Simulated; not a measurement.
The calculation used an electronic-structure code, DFT PBE, scalar-relativistic, plane waves, PAW, and for the lanthanide a 4f-in-core norm-conserving potential. All cells share a 690 eV cutoff and Γ-centred k meshes spaced at most about 0.3 Å⁻¹ (about 0.25 or finer for metals, 2π included). No spin polarisation.

Temperature and zero-point effects are left out.

Two relaxed structures of SmHg3O:

A.

Space group Pm-3m (No. 221). a = 4.892 Å, b = 4.892 Å, c = 4.892 Å, α = 90.00°, β = 90.00°, γ = 90.00°
```csv
atom,site,symmetry,x,y,z
Sm,1b,m-3m,0.5000,0.5000,0.5000
Hg,3d,4/mm.m,0.5000,0.0000,0.0000
O,1a,m-3m,0.0000,0.0000,0.0000
```

B.

Space group Pm-3m (No. 221). a = 6.002 Å, b = 6.002 Å, c = 6.002 Å, α = 90.00°, β = 90.00°, γ = 90.00°
```
atom  site  symmetry       x       y       z
  Sm    1b      m-3m  0.5000  0.5000  0.5000
  Hg    3c    4/mm.m  0.0000  0.5000  0.5000
   O    1a      m-3m  0.0000  0.0000  0.0000
```

Question: Which placement of the atoms is lower in energy, and by how much?

Answer: A is lower, by 0.72 eV/atom. The two share one framework of sites and differ in which element sits where. A has the antiperovskite type, space group Pm-3m (No. 221), 23.4 Å³/atom and no gap on its mesh; B has the antiperovskite type, space group Pm-3m (No. 221), 43.2 Å³/atom and no gap. The shortest distance is 2.45 Å (Hg–O) in A and 3.00 Å (Sm–Hg) in B. The denser one is the lower, and pressure would at first widen the difference. Even the lower one lies +0.06 eV/atom against the reference forms of the elements (uncorrected), a margin that errors in the energy of the gaseous reference can exceed. In A, Sm has 12 Hg at 3.46 Å; Hg is surrounded by 2 O at 2.45 Å, 4 Sm at 3.46 Å and 8 Hg at 3.46 Å; O is surrounded by 6 Hg at 2.45 Å. In B, around Sm lie 6 Hg at 3.00 Å; Hg has 2 Sm at 3.00 Å, 4 O at 4.24 Å and 8 Hg at 4.24 Å; O has 12 Hg at 4.24 Å (long contacts). Both come from invented guesses. The lowest form computed isn't among them: it has space group P6mm (No. 183), 34.1 Å³/atom and lies 0.69 eV/atom below the best shown.

Spin–orbit coupling, which can matter for Hg, is left out.

The lanthanide is trivalent by construction, without f bands, f moments or other valences.
